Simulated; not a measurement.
All numbers below come from an electronic-structure code, DFT PBE, scalar-relativistic, plane waves, PAW. All cells share a 420 eV cutoff and Γ-centred k meshes spaced about 0.3 Å⁻¹ or finer (0.25 for metals, 2π included). No spin polarisation.

Temperature and zero-point effects are left out.

Two relaxed structures of ReP4Au3:

A.

```xyz
8
Lattice="3.7942 0.0000 0.0000 0.0000 3.7942 0.0000 0.0000 0.0000 11.6314" Properties=species:S:1:pos:R:3 pbc="T T T"
Re    0.0000    0.0000    0.0000
P     0.0000    1.8971    7.3119
P     1.8971    0.0000    4.3195
P     0.0000    1.8971    1.2659
P     1.8971    0.0000   10.3656
Au    1.8971    1.8971    8.7902
Au    0.0000    0.0000    5.8157
Au    1.8971    1.8971    2.8412
```

B.

```xyz
8
Lattice="3.2083 0.0000 0.0000 -1.6042 2.7785 0.0000 0.0000 0.0000 15.1943" Properties=species:S:1:pos:R:3 pbc="T T T"
Re    0.0000    0.0000    0.0000
P     0.0000    1.8523    1.5689
P     0.0000    1.8523    9.5027
P     0.0000    1.8523    5.6915
P     0.0000    1.8523   13.6253
Au    0.0000    0.0000    7.5971
Au    1.6042    0.9262    3.9085
Au    1.6042    0.9262   11.2858
```

Question: Which would you expect to be lower, and how large is the difference?

Answer: They are level within the accuracy (1 meV/atom apart, with A the lower in these runs). A has Re and Au ordered on zinc blende sites, space group P-4m2 (No. 115), 20.9 Å³/atom and no gap on its mesh; B has space group P-6m2 (No. 187), 16.9 Å³/atom and no gap. Counting P atoms around Au and Re (those within 1.25 times the shortest such distance or 1.15 times the sum of covalent radii, 1.27 where that leaves under three; a plus sign parts nearer from farther groups; a slash parts the counts of unlike sites), A has Re 4, Au 4 and B has Re 6, Au 3+3/6. Even the lower one lies +0.17 eV/atom against the reference forms of the elements (uncorrected), so neither is stable at this level. Both come from trial cells of a structure search, whose lowest cell (P-43m, 24.3 Å³/atom) lies 117 meV/atom below the lower of the two.

For metals, differences of a few meV/atom aren't resolved. Spin–orbit coupling, which can matter for Au and Re, is left out. Trial moments fell under 0.15 μB along the way in P-4m2 and P-6m2; another start might hold them. Cells relaxed within their symmetry can be saddle points. Some structure types and database cells were kept out of the candidates from the start, so a known form may be missing.

Wall-clock times with 8 atoms in the input, where recorded: PBE single point (2 runs), 5.1 to 9.3 s each; PBE cell relaxation (3 runs), 23 to 74 s each. They ran on one thread of AMD EPYC 9R45 (Zen 5). Launch command: `dft run input.yaml --threads 1 --pin off --max-ram 2560MiB --backend cpu --events-out ev --progress --plain --runs-dir out`. This isn't a like-for-like benchmark. The hosts were shared, so the times are rough. The program was a development build.
